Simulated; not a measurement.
(001) slabs of rocksalt YN: levels below vacuum by thickness and ending

Calculated with an electronic-structure code (density functional theory, PAW, plane waves); no spin–orbit coupling unless a column names it. Both faces alike, 1×1 cell, over 10 Å of vacuum, atoms relaxed with PBEsol at the bulk lattice; levels by HSE06 on a 4×4×1 mesh. Either level can be a surface state, most often on bare faces.

```
ending  thickness as cut (Å)  top filled level below vacuum (eV)  lowest empty level below vacuum (eV)  gap (eV)  PBEsol gap (eV)
  bare                  12.1                                3.68                                  2.58      1.10             0.16
  bare                  17.0                                3.70                                  2.63      1.06             0.15
  bare                  21.9                                3.70                                  2.68      1.03             0.10
```

The gap narrows steadily as the slab thickens, from 1.10 to 1.03 eV, and nearly all of the change comes from the empty level, which sinks further below vacuum while the filled level stays close to 3.70 eV. This fits the bonding in YN: the valence edge is mainly N 2p, the conduction edge mainly Y 4d, and the more dispersive d states should feel confinement more strongly. A filled state held at the surface, where nitrogen has lost a neighbour and part of its Madelung stabilisation, would be just as insensitive to thickness.

Confinement alone, however, should fade quickly with thickness, whereas the empty level drops as much in the second step as in the first. A change in the surface dipole would not explain this by itself, since it would shift the filled level equally, and these data leave the cause open. PBEsol gives the same direction but much smaller gaps, probably because it places the d states too close to the nitrogen p states. The ionisation energy thus looks nearly settled, but the electron affinity and gap can't yet be taken as thick-film limits.

Time and hardware: 10 timed runs behind this (inputs of 2 to 20 atoms) took 1 s to 5.1 min of wall time each (median 28 s), on 7 to 8 threads of Arm Neoverse V2, plus one NVIDIA GB200 GPU for 2 of the runs. For example: PBEsol single point (2 atoms), 1.5 s on 7 threads; PBEsol relaxation (2 runs, 16 to 20 atoms), 5.3 to 82 s each on 7 to 8 threads, plus one NVIDIA GB200 GPU for one of the runs; HSE06 single point (4 runs, 2 to 20 atoms), 13 s to 5.1 min each on 7 to 8 threads, plus one NVIDIA GB200 GPU for one of the runs. This isn't a like-for-like benchmark. The hosts were shared, and the program was a development build.
